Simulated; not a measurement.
# Ni2GeO4: two electronic states of one cell

An SCF can end in more than one state. Here Ni2GeO4, a structure type of another compound, with these elements put in, is run from each state found earlier: which lies lowest, and what else changes?

Method: DFT, PBE, with U_eff = 5.12 eV on Ni d, U_eff = 5.39 eV on O p, plane waves, PAW.

### 1 Geometry

Symmetry: Fd-3m, No. 227, cubic system. Conventional cell: a = 8.205 Å, b = 8.205 Å, c = 8.205 Å, α = 90.00°, β = 90.00°, γ = 90.00°. Ni (site symmetry -3m) has 6 O at 2.10 Å as nearest neighbours. Ge (site symmetry -43m) is surrounded by 4 O at 1.69 Å. Around O (site symmetry 3m) lie 1 Ge at 1.69 Å and 3 Ni at 2.10 Å.

As a file:

```
CELL_PARAMETERS angstrom
0.00000 4.10272 4.10272
4.10272 0.00000 4.10272
4.10272 4.10272 0.00000
ATOMIC_POSITIONS crystal
Ni 0.62500 0.62500 0.62500
Ni 0.12500 0.62500 0.62500
Ni 0.62500 0.62500 0.12500
Ni 0.62500 0.12500 0.62500
Ge 0.00000 0.00000 0.00000
Ge 0.25000 0.25000 0.25000
O 0.36890 0.36890 0.36890
O 0.35670 0.88110 0.88110
O 0.36890 0.36890 0.89330
O 0.88110 0.35670 0.88110
O 0.89330 0.36890 0.36890
O 0.88110 0.88110 0.88110
O 0.36890 0.89330 0.36890
O 0.88110 0.88110 0.35670
```

The states: A, Ni1 up, Ni2 up, Ni3 up, Ni4 down (collinear spin); B, Ni1 up, Ni2 up, Ni3 up, Ni4 up (collinear spin). Each run reads its own saved solution as saved_state.

### 2 State A: the run

Contents of input.yaml:

```yaml
crystal:
  lattice:
    - [0.0, 4.10271963, 4.10271963]
    - [4.10271963, 0.0, 4.10271963]
    - [4.10271963, 4.10271963, 0.0]
  atoms:
    - { symbol: Ni, position: [0.625, 0.625, 0.625], spin: 2.0 }
    - { symbol: Ni, position: [0.125, 0.625, 0.625], spin: 2.0 }
    - { symbol: Ni, position: [0.625, 0.625, 0.125], spin: 2.0 }
    - { symbol: Ni, position: [0.625, 0.125, 0.625], spin: -2.0 }
    - { symbol: Ge, position: [0.0, 0.0, 0.0], spin: 0.0 }
    - { symbol: Ge, position: [0.25, 0.25, 0.25], spin: 0.0 }
    - { symbol: O, position: [0.3689, 0.3689, 0.3689], spin: 0.0 }
    - { symbol: O, position: [0.3567, 0.8811, 0.8811], spin: 0.0 }
    - { symbol: O, position: [0.3689, 0.3689, 0.8933], spin: 0.0 }
    - { symbol: O, position: [0.8811, 0.3567, 0.8811], spin: 0.0 }
    - { symbol: O, position: [0.8933, 0.3689, 0.3689], spin: 0.0 }
    - { symbol: O, position: [0.8811, 0.8811, 0.8811], spin: 0.0 }
    - { symbol: O, position: [0.3689, 0.8933, 0.3689], spin: 0.0 }
    - { symbol: O, position: [0.8811, 0.8811, 0.3567], spin: 0.0 }
kpoints:
  mp_grid: { grid: [5, 5, 5], shift: [0, 0, 0] }
magnetization:
  spin_polarized: true
scf:
  occupations: { method: fermi_dirac, width: 0.0876 }
  lower_state_search: "off"
  max_iter: 200
hamiltonian:
  pseudopotentials: { kind: paw }
  xc: pbe
  hubbard:
    projectors: all-electron-ortho-atomic
    sites:
      - { species: Ni, l: d, u_eff: 5.12 }
      - { species: O, l: p, u_eff: 5.39 }
basis:
  ecutwfc: 420
  fft_grid_basis: typed
output:
  forces: true
  stress: true
  eigenvalues: true
  bader: true
  populations: true
  elf: true
  write_potential: true
  volumetric_format: npy
  dos:
    e_range: [-12, 8]
    de: 0.05
    projected: { site_lists: { Ge: [Ge], Ni: [Ni], O: [O] } }
checkpoint:
  read: saved_state
```

Output (excerpt; [...] marks lines left out):

```text
Warning: checkpoint.read: basis.xc_grid differs: saved 1, current 2 (points along each axis for each point of the dense box; where the key is left out runs that use forces, runs that use the stress, dielectric runs by a finite field, finite-displacement phonons, runs of [...]
Warning: RAYON_NUM_THREADS=2 ignored (pool sized by the plan → 2); use --threads N
Ni: projections on atomic orbitals take those of the free atom [Ne] 3s2 3p6 3d8 4s2, of charge +0.00 (hamiltonian.pseudopotentials.projection_atoms); the dataset's partial waves leave at most 1.6e-6 of an orbital's norm unspanned inside its sphere
Ge: projections on atomic orbitals take those of the free atom [Ar] 3d10 4s2 4p2, of charge +0.00 (hamiltonian.pseudopotentials.projection_atoms); the dataset's partial waves leave at most 1.2e-6 of an orbital's norm unspanned inside its sphere
O: projections on atomic orbitals take those of the free atom [He] 2s2 2p4, of charge +0.00 (hamiltonian.pseudopotentials.projection_atoms); the dataset's partial waves leave at most 1.9e-8 of an orbital's norm unspanned inside its sphere
[...]
Pseudopotentials: kind: paw
Pseudopotential: Ni, paw, valence charge 18, recommended cutoff 420 eV (normal), Ni.paw
Pseudopotential: Ge, paw, valence charge 14, recommended cutoff 420 eV (normal), Ge.paw
Pseudopotential: O, paw, valence charge 6, recommended cutoff 420 eV (normal), O.paw
Functional definition: PBE
[...]
Crystal: 14 atoms, lattice volume = 138.116 Å³
[...]
  atom   7  O      1.75696913     1.75369719     1.75696913
  atom   8  O     -1.75696913     1.75696913     1.75369719
[...]
--- Stress (GPa, compression-positive) ---
       13.468278       0.017646      -0.017646
        0.017646      13.468278       0.017646
       -0.017646       0.017646      13.468278
  P = ⅓ Tr σ = 13.4683 GPa (134.683 kbar)
--- Band table (eV; the first three rows and the last of 38) ---
[...]
Occupation matrices written to <dir>
--- Löwdin populations: 14 sites ---
  site symbol       q [e]    m [muB]
     0     Ni     16.6550     1.7687
     1     Ni     16.6550     1.7687
     2     Ni     16.6550     1.7687
     3     Ni     16.6531    -1.7725
     4     Ge     12.3198     0.0017
     5     Ge     12.3198     0.0017
     6      O      7.0016     0.0377
     7      O      7.0016     0.0377
     8      O      7.0016     0.0377
     9      O      7.0009     0.1159
    10      O      7.0016     0.0377
    11      O      7.0016     0.0377
    12      O      7.0009     0.1159
    13      O      7.0016     0.0377
  spilling = 0.004938 (of n_electrons = 148.000000)
--- Bader charges: 14 sites ---
  site symbol  charge [e]  shift [e]    m [muB]
     0     Ni      1.3993     0.0039     1.8026
     1     Ni      1.3993     0.0039     1.8026
     2     Ni      1.3993     0.0039     1.8026
     3     Ni      1.4009     0.0039    -1.8094
     4     Ge      2.6210     0.0323     0.0067
     5     Ge      2.6209     0.0323     0.0067
     6      O     -1.3553     0.0100     0.0316
     7      O     -1.3553     0.0100     0.0316
     8      O     -1.3553     0.0100     0.0316
     9      O     -1.3545     0.0100     0.0991
    10      O     -1.3553     0.0100     0.0316
    11      O     -1.3553     0.0100     0.0316
    12      O     -1.3545     0.0100     0.0991
    13      O     -1.3553     0.0100     0.0316
  estimated error of the sums over rays = 5.1e-4 e
```

Wall time 69 s (2 threads of an x86-64 CPU, shared host); peak memory 0.97 GiB.

### 3 State A: levels and charges

Counts of states in windows (eV from the Fermi level; tetrahedra), total and projected:

| from | to | total | up | down | Ni d | O p |
| --- | --- | --- | --- | --- | --- | --- |
| -11.0 | -10.0 | 0.17 | 0.11 | 0.06 | 0.01 | 0.10 |
| -10.0 | -9.0 | 3.67 | 1.89 | 1.78 | 0.47 | 2.12 |
| -9.0 | -8.0 | 1.95 | 1.47 | 0.48 | 0.46 | 1.13 |
| -8.0 | -7.0 | 10.95 | 6.59 | 4.36 | 4.39 | 5.39 |
| -7.0 | -6.0 | 9.70 | 5.25 | 4.46 | 3.28 | 5.62 |
| -6.0 | -5.0 | 12.79 | 6.37 | 6.42 | 6.04 | 6.12 |
| -5.0 | -4.0 | 15.95 | 8.34 | 7.59 | 8.23 | 7.09 |
| -4.0 | -3.0 | 16.68 | 7.11 | 9.58 | 7.60 | 8.56 |
| -3.0 | -2.0 | 8.16 | 4.87 | 3.28 | 2.13 | 5.81 |
| -2.0 | -1.0 | 0.00 | 0.00 | 0.00 | 0.00 | 0.00 |
| -1.0 | 0.0 | 0.00 | 0.00 | 0.00 | 0.00 | 0.00 |
| 0.0 | 1.0 | 0.00 | 0.00 | 0.00 | 0.00 | 0.00 |
| 1.0 | 2.0 | 0.00 | 0.00 | 0.00 | 0.00 | 0.00 |
| 2.0 | 3.0 | 8.00 | 2.01 | 5.99 | 6.92 | 0.66 |
| 3.0 | 4.0 | 0.36 | 0.19 | 0.17 | 0.02 | 0.04 |
| 4.0 | 5.0 | 1.10 | 0.58 | 0.51 | 0.02 | 0.16 |
| 5.0 | 6.0 | 2.38 | 1.22 | 1.17 | 0.04 | 0.36 |

On the mesh the valence top lies at -2.17 eV and the conduction bottom at 2.22 eV on this scale.

By element, from the tables in the log (a charge is positive for electrons lost): Löwdin charges also hold the electrons that the projection spills.

| element | atoms | Bader charge (e) | Bader volume (Å³) | Löwdin charge (e) | Bader moment, size (μB) |
| --- | --- | --- | --- | --- | --- |
| Ni | 4 | +1.40 | 8.6 | +1.35 | 1.80 to 1.81 |
| Ge | 2 | +2.62 | 6.6 | +1.68 | 0.01 |
| O | 8 | -1.36 to -1.35 | 11.3 | -1.00 | 0.03 to 0.10 |

The Löwdin projection spills 0.5 % of the electrons and depends on the orbitals chosen; where it disagrees with Bader's partition, neither is an observable.

Occupation eigenvalues of the Hubbard shells (the six least like closed shells):

| atom | shell | spin | eigenvalues |
| --- | --- | --- | --- |
| Ni1 | d | up | 1.00 1.00 1.00 1.00 1.00 |
| Ni1 | d | down | 0.11 0.11 0.99 1.00 1.00 |
| Ni2 | d | up | 1.00 1.00 1.00 1.00 1.00 |
| Ni2 | d | down | 0.11 0.11 0.99 1.00 1.00 |
| Ni3 | d | up | 1.00 1.00 1.00 1.00 1.00 |
| Ni3 | d | down | 0.11 0.11 0.99 1.00 1.00 |
| Ni4 | d | up | 0.10 0.10 0.99 1.00 1.00 |
| Ni4 | d | down | 1.00 1.00 1.00 1.00 1.00 |
| O10 | p | up | 0.82 0.93 0.93 |
| O10 | p | down | 0.80 0.90 0.90 |
| O13 | p | up | 0.82 0.93 0.93 |
| O13 | p | down | 0.80 0.90 0.90 |

The main site moments: Ni1 up, Ni2 up, Ni3 up, Ni4 down.

### 4 State B: the run

Contents of input.yaml:

```yaml
crystal:
  lattice:
    - [0.0, 4.10271963, 4.10271963]
    - [4.10271963, 0.0, 4.10271963]
    - [4.10271963, 4.10271963, 0.0]
  atoms:
    - { symbol: Ni, position: [0.625, 0.625, 0.625], spin: 2.0 }
    - { symbol: Ni, position: [0.125, 0.625, 0.625], spin: 2.0 }
    - { symbol: Ni, position: [0.625, 0.625, 0.125], spin: 2.0 }
    - { symbol: Ni, position: [0.625, 0.125, 0.625], spin: 2.0 }
    - { symbol: Ge, position: [0.0, 0.0, 0.0] }
    - { symbol: Ge, position: [0.25, 0.25, 0.25] }
    - { symbol: O, position: [0.3689, 0.3689, 0.3689] }
    - { symbol: O, position: [0.3567, 0.8811, 0.8811] }
    - { symbol: O, position: [0.3689, 0.3689, 0.8933] }
    - { symbol: O, position: [0.8811, 0.3567, 0.8811] }
    - { symbol: O, position: [0.8933, 0.3689, 0.3689] }
    - { symbol: O, position: [0.8811, 0.8811, 0.8811] }
    - { symbol: O, position: [0.3689, 0.8933, 0.3689] }
    - { symbol: O, position: [0.8811, 0.8811, 0.3567] }
kpoints:
  mp_grid: { grid: [5, 5, 5], shift: [0, 0, 0] }
  band_path:
    path:
      - [0.0, 0.0, 0.0]
      - [0.5, 0.0, 0.5]
      - [0.625, 0.25, 0.625]
      - [0.375, 0.375, 0.75]
      - [0.0, 0.0, 0.0]
      - [0.5, 0.5, 0.5]
      - [0.5, 0.25, 0.75]
      - [0.5, 0.0, 0.5]
    npoints: 8
magnetization:
  spin_polarized: true
scf:
  occupations: { method: fermi_dirac, width: 0.0876 }
  lower_state_search: "off"
  max_iter: 200
hamiltonian:
  pseudopotentials: { kind: paw }
  xc: pbe
  hubbard:
    projectors: all-electron-ortho-atomic
    sites:
      - { species: Ni, l: d, u_eff: 5.12 }
      - { species: O, l: p, u_eff: 5.39 }
basis:
  ecutwfc: 420
  fft_grid_basis: typed
output:
  forces: true
  stress: true
  eigenvalues: true
  bader: true
  populations: true
  elf: true
  write_potential: true
  volumetric_format: npy
  dos:
    e_range: [-12, 8]
    de: 0.05
    projected: { site_lists: { Ge: [Ge], Ni: [Ni], O: [O] } }
checkpoint:
  read: saved_state
```

Output (excerpt; [...] marks lines left out):

```text
Warning: checkpoint.read: basis.xc_grid differs: saved 1, current 2 (points along each axis for each point of the dense box; where the key is left out runs that use forces, runs that use the stress, dielectric runs by a finite field, finite-displacement phonons, runs of [...]
Warning: RAYON_NUM_THREADS=2 ignored (pool sized by the plan → 2); use --threads N
Ni: projections on atomic orbitals take those of the free atom [Ne] 3s2 3p6 3d8 4s2, of charge +0.00 (hamiltonian.pseudopotentials.projection_atoms); the dataset's partial waves leave at most 1.6e-6 of an orbital's norm unspanned inside its sphere
Ge: projections on atomic orbitals take those of the free atom [Ar] 3d10 4s2 4p2, of charge +0.00 (hamiltonian.pseudopotentials.projection_atoms); the dataset's partial waves leave at most 1.2e-6 of an orbital's norm unspanned inside its sphere
[...]
     3     Ni     16.6559     1.7669
     4     Ge     12.3199     0.0034
     5     Ge     12.3199     0.0034
     6      O      7.0008     0.1145
     7      O      7.0008     0.1145
     8      O      7.0008     0.1145
     9      O      7.0008     0.1145
    10      O      7.0008     0.1145
    11      O      7.0008     0.1145
    12      O      7.0008     0.1145
    13      O      7.0008     0.1145
  spilling = 0.004934 (of n_electrons = 148.000000)
--- Bader charges: 14 sites ---
  site symbol  charge [e]  shift [e]    m [muB]
     0     Ni      1.3986     0.0039     1.7993
     1     Ni      1.3986     0.0039     1.7993
     2     Ni      1.3986     0.0039     1.7993
     3     Ni      1.3986     0.0039     1.7993
     4     Ge      2.6207     0.0323     0.0135
     5     Ge      2.6207     0.0323     0.0135
     6      O     -1.3545     0.0100     0.0970
     7      O     -1.3545     0.0100     0.0970
     8      O     -1.3544     0.0100     0.0970
     9      O     -1.3545     0.0100     0.0970
    10      O     -1.3545     0.0100     0.0970
    11      O     -1.3545     0.0100     0.0970
    12      O     -1.3545     0.0100     0.0970
    13      O     -1.3545     0.0100     0.0970
  estimated error of the sums over rays = 5.1e-4 e
```

Wall time 69 s (2 threads of an x86-64 CPU, shared host); peak memory 1.4 GiB.

### 5 State B: levels and charges

States per cell by energy window, from dos.tsv and pdos.tsv (tetrahedra; eV from the Fermi level):

| from | to | total | up | down | Ni d | O p |
| --- | --- | --- | --- | --- | --- | --- |
| -11.0 | -10.0 | 0.19 | 0.15 | 0.04 | 0.01 | 0.11 |
| -10.0 | -9.0 | 3.04 | 1.85 | 1.18 | 0.36 | 1.77 |
| -9.0 | -8.0 | 3.12 | 2.21 | 0.90 | 0.71 | 1.78 |
| -8.0 | -7.0 | 10.38 | 7.64 | 2.73 | 4.41 | 4.95 |
| -7.0 | -6.0 | 10.16 | 5.69 | 4.46 | 3.22 | 6.03 |
| -6.0 | -5.0 | 12.75 | 6.46 | 6.29 | 5.95 | 6.20 |
| -5.0 | -4.0 | 15.83 | 8.78 | 7.06 | 8.62 | 6.62 |
| -4.0 | -3.0 | 17.12 | 5.77 | 11.33 | 7.48 | 9.09 |
| -3.0 | -2.0 | 7.43 | 5.44 | 2.00 | 1.85 | 5.41 |
| -2.0 | -1.0 | 0.00 | 0.00 | 0.00 | 0.00 | 0.00 |
| -1.0 | 0.0 | 0.00 | 0.00 | 0.00 | 0.00 | 0.00 |
| 0.0 | 1.0 | 0.00 | 0.00 | 0.00 | 0.00 | 0.00 |
| 1.0 | 2.0 | 0.00 | 0.00 | 0.00 | 0.00 | 0.00 |
| 2.0 | 3.0 | 8.02 | 0.02 | 8.00 | 6.93 | 0.67 |
| 3.0 | 4.0 | 0.35 | 0.20 | 0.15 | 0.01 | 0.04 |
| 4.0 | 5.0 | 1.10 | 0.63 | 0.47 | 0.02 | 0.16 |
| 5.0 | 6.0 | 2.32 | 1.15 | 1.17 | 0.04 | 0.35 |

On the mesh the valence top lies at -2.20 eV and the conduction bottom at 2.20 eV on this scale.

By element, from the tables in the log (a charge is positive for electrons lost): Löwdin charges also hold the electrons that the projection spills.

| element | atoms | Bader charge (e) | Bader volume (Å³) | Löwdin charge (e) | Bader moment, size (μB) |
| --- | --- | --- | --- | --- | --- |
| Ni | 4 | +1.40 | 8.6 | +1.34 | 1.80 |
| Ge | 2 | +2.62 | 6.6 | +1.68 | 0.01 |
| O | 8 | -1.35 | 11.3 | -1.00 | 0.10 |

The Löwdin projection spills 0.5 % of the electrons and depends on the orbitals chosen; where it disagrees with Bader's partition, neither is an observable.

Eigenvalues of the corrected shells' occupation matrices (the six least like closed shells):

| atom | shell | spin | eigenvalues |
| --- | --- | --- | --- |
| Ni1 | d | up | 1.00 1.00 1.00 1.00 1.00 |
| Ni1 | d | down | 0.11 0.11 0.99 1.00 1.00 |
| Ni2 | d | up | 1.00 1.00 1.00 1.00 1.00 |
| Ni2 | d | down | 0.11 0.11 0.99 1.00 1.00 |
| Ni3 | d | up | 1.00 1.00 1.00 1.00 1.00 |
| Ni3 | d | down | 0.11 0.11 0.99 1.00 1.00 |
| Ni4 | d | up | 1.00 1.00 1.00 1.00 1.00 |
| Ni4 | d | down | 0.11 0.11 0.99 1.00 1.00 |
| O7 | p | up | 0.82 0.93 0.93 |
| O7 | p | down | 0.80 0.90 0.90 |
| O8 | p | up | 0.82 0.93 0.93 |
| O8 | p | down | 0.80 0.90 0.90 |

The main site moments: Ni1 up, Ni2 up, Ni3 up, Ni4 up.

### 6 Comparison

| state | free energy (meV/atom) | largest site moment (μB) | size of the net moment (μB/cell) | gap (eV) | pressure (GPa) | largest force (eV/Å) | SCF cycles |
| --- | --- | --- | --- | --- | --- | --- | --- |
| A | 0.6 | 1.77 | 4.00 | 4.40 | 13.5 | 3.05 | 10 |
| B | 0.0 | 1.76 | 8.00 | 4.39 | 13.5 | 3.05 | 11 |

**Reading.** States B and A are level within 1 meV per atom. The atoms are far from rest (forces to 3.1 eV/Å), so order and character hold for this geometry alone. Gaps that take in a band path and gaps read on the mesh alone aren't sampled alike.

Caveats: gaps of Fe, Co and Ni magnets can come out low on these datasets.
